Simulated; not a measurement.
Theory: DFT PBE, scalar-relativistic, plane waves, PAW. All cells share a 420 eV cutoff and Γ-centred k meshes spaced about 0.3 Å⁻¹ or finer (0.25 for metals, 2π included). Collinear spin where magnetic atoms keep a moment. Cell and atoms relax within the symmetry of the start, first on a coarse mesh.

One candidate of a structure search for LiFeCl4 was built on the sites of a database cell of TiNbO4 (Cmmm), with a guessed size and parallel starting moments:

```xyz
6
Lattice="4.2741 -4.3702 0.0000 4.2741 4.3702 0.0000 0.0000 0.0000 3.8046" Properties=species:S:1:pos:R:3 pbc="T T T"
Li    4.2741    0.0000    1.9023
Fe    0.0000    0.0000    0.0000
Cl    4.2741    2.5453    1.9023
Cl    4.2741   -2.5453    1.9023
Cl    2.6008    0.0000    0.0000
Cl    5.9473    0.0000    0.0000
```

Task: What does it relax into?

Result: It goes from Cmmm at 23.7 Å³/atom to Cmmm at 23.2 Å³/atom, with ferromagnetic moments up to 3.8 μB. Conventional cell: a = 8.060 Å, b = 9.626 Å, c = 3.583 Å. Around Li lie 4 Cl at 2.44 Å; around Fe lie 6 Cl at 2.37–2.44 Å; around Cl on a site of symmetry m2m lie 2 Fe at 2.44 Å; around Cl on a site of symmetry 2mm lie 1 Fe at 2.37 Å and 2 Li at 2.44 Å.

```cif
data_structure
_symmetry_space_group_name_H-M 'Cmmm'
_symmetry_Int_Tables_number 65
_cell_length_a 8.0600
_cell_length_b 9.6257
_cell_length_c 3.5829
_cell_angle_alpha 90.000
_cell_angle_beta 90.000
_cell_angle_gamma 90.000
_cell_volume 277.97
loop_
_atom_site_label
_atom_site_type_symbol
_atom_site_symmetry_multiplicity
_atom_site_Wyckoff_symbol
_atom_site_fract_x
_atom_site_fract_y
_atom_site_fract_z
_atom_site_occupancy
Li1 Li 2 c 0.50000 0.00000 0.50000 1
Fe1 Fe 2 a 0.00000 0.00000 0.00000 1
Cl1 Cl 4 j 0.50000 0.32832 0.50000 1
Cl2 Cl 4 g 0.29413 0.00000 0.00000 1
```

Task: How far does this end lie above the lowest LiFeCl4 cell of the search, and what is that cell?

Result: It lies 42 meV/atom above the lowest cell, which is no proven ground state. Space group R3m (No. 160), trigonal, a = 7.404 Å, c = 10.457 Å. Li is surrounded by 3 Cl at 2.46 Å; around Fe lie 4 Cl at 2.13–2.24 Å; Cl on a site of symmetry m is surrounded by 1 Fe at 2.24 Å and 1 Li at 2.46 Å; Cl on a site of symmetry 3m is surrounded by 1 Fe at 2.13 Å. Counting Cl atoms around Fe and Li (those within 1.25 times the shortest such distance or 1.15 times the sum of covalent radii, 1.27 where that leaves under three), the guess's end has Li 4, Fe 6 and the lowest cell has Li 3, Fe 4. The lowest cell has 27.6 Å³/atom and a gap of 1.25 eV on its mesh, against a gap of 0.19 eV for the guess's end.

No dispersion correction is applied, so the spacing and binding between layers, chains or molecules are poorly described (Cmmm, R3m), and this can change margins and order among such cells. Kohn–Sham gaps at this level usually fall short of measured ones. No Hubbard U is applied to the 3d shell of Fe. The magnetic state reached may not be the lowest. Small gaps are read on the mesh alone, and bands can cross between its points. The guess's end is held by its symmetry and can be a saddle point. Some structure types and database cells were kept out of the candidates from the start, so a known form may be missing.

Timing: 3 of the runs behind this (PBE cell relaxation; inputs of 6 atoms) took 9.1 s to 1.8 min of wall time each, on one thread of AMD EPYC 9R45 (Zen 5). Launch command: `dft run input.yaml --threads 1 --pin off --max-ram 2560MiB --backend cpu --events-out ev --progress --plain --runs-dir out`. The hosts were shared, so the times are rough. The program was a development build.
